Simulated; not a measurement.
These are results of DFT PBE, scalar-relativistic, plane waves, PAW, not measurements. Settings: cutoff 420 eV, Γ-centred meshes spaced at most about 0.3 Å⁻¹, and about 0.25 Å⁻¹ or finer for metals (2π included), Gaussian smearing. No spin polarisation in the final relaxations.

Temperature and zero-point effects are left out. All come from trial cells, and lower structures may exist.

Question: Which of these relaxed structures of AsO is the lowest in energy?
A.

```
As O
1.0
     0.00000    2.54723    2.54723
     2.54723    0.00000    2.54723
     2.54723    2.54723    0.00000
As O
1 1
Direct
  0.00000 0.00000 0.00000
  0.75000 0.75000 0.75000
```

B.

```
As O
1.0
     2.87966    0.00000    0.00000
     0.00000    2.87966    0.00000
     0.00000    0.00000    3.69714
As O
1 1
Direct
  0.00000 0.00000 0.50000
  0.00000 0.00000 0.00000
```

C.

```
As O
1.0
     3.90283    0.00000    0.00000
     0.00000    3.90283    0.00000
     0.00000    0.00000    3.96837
As O
2 2
Direct
  0.50000 0.00000 0.22435
  0.00000 0.50000 0.77565
  0.50000 0.50000 0.00000
  0.00000 0.00000 0.00000
```

D.

```
As O
1.0
     2.94013    0.00000    0.00000
    -1.47007    2.54623    0.00000
     0.00000    0.00000    3.29624
As O
1 1
Direct
  0.00000 0.00000 0.50000
  0.66667 0.33333 0.00000
```

Answer: B. It has space group P4/mmm (No. 123); the next, C, with the litharge type, space group P4/nmm (No. 129), lies 118 meV/atom higher. Counting O atoms around As (those within 1.25 times the shortest such distance or 1.15 times the sum of covalent radii, 1.27 where that leaves under three), the lowest has As 2 and the next has As 4.

No dispersion correction is applied, so the spacing and binding between layers, chains or molecules are poorly described (P4/nmm), and this can change margins and order among such cells. In P4/mmm, P-6m2, F-43m an odd number of electrons in the primitive cell allows no gap without spin; a larger cell or a magnetic state could open one. A magnetic state wasn't ruled out in cells without spin, among them P4/mmm, P-6m2, F-43m. Cells relaxed within their symmetry can be saddle points. Some structure types and database cells were kept out of the candidates from the start, so a known form may be missing.

Run times: 4 of the runs behind this (PBE cell relaxation; inputs of 2 to 4 atoms) took 50 s to 3.2 min of wall time each, on one thread of Intel Xeon at 2.7 GHz. Launch command: `dft run input.yaml --threads 1 --pin off --max-ram 2560MiB --backend cpu --events-out ev --progress --plain --runs-dir out`. The hosts were shared with other jobs. The program was a development build.
